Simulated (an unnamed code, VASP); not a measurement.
# BiTe3 in VASP and in the unnamed code

```
Bi Te
1.0
     5.39697    0.00000    0.00000
     0.00000    5.39697    0.00000
     0.00000    0.00000    5.39697
Bi Te
1 3
Direct
  0.50000 0.50000 0.50000
  0.00000 0.50000 0.50000
  0.50000 0.00000 0.50000
  0.50000 0.50000 0.00000
```

Alike in both runs: task relaxation of cell and atoms; functional PBE; k mesh 4 × 4 × 4; occupations gaussian, width 0.1 eV; no spin polarisation.

```csv
,VASP,unnamed code
version,VASP 6.6.1,unnamed code
potentials or method,"VASP PAW PBE potentials, release 64 (Bi_d, Te)","scalar-relativistic, plane waves, PAW"
plane-wave cutoff (eV),600,420
valence electrons in the cell,33,63
```

|  | VASP | unnamed code | unnamed code less VASP |
| --- | --- | --- | --- |
| gap on the k mesh at the Fermi level, each at its own relaxed structure (eV) | none | none | - |
| relaxed volume (Å³/atom) | 55.22 | 54.88 | -0.338 |
| relaxed cell length with the largest relative difference (Å) | 6.045 | 6.032 | -0.0123 |
| energy change over the relaxation (meV/atom) | -509 | -512 | -3.5 |

A gap of «none» marks a metal or a gap that the smearing closes. The two sets of potentials don't hold the same shells in valence.

Caveats: the volume moved by over 15 % (VASP); spin-orbit coupling is left out, which moves the levels of the heavy elements.

Run times:

- unnamed code: 69 s of wall time on 1 thread of an Intel Xeon at 2.5 GHz (Skylake/Cascade Lake), started by `dft run input.yaml --threads 1 --pin off --max-ram 2560MiB --backend cpu --events-out ev --progress --plain --runs-dir out`.

Each time is that of a single run on a shared host, so it is rough. The unnamed code's time covers its whole relaxation, of 7 steps. The unnamed code was a development build. These times show the scale of the cost.
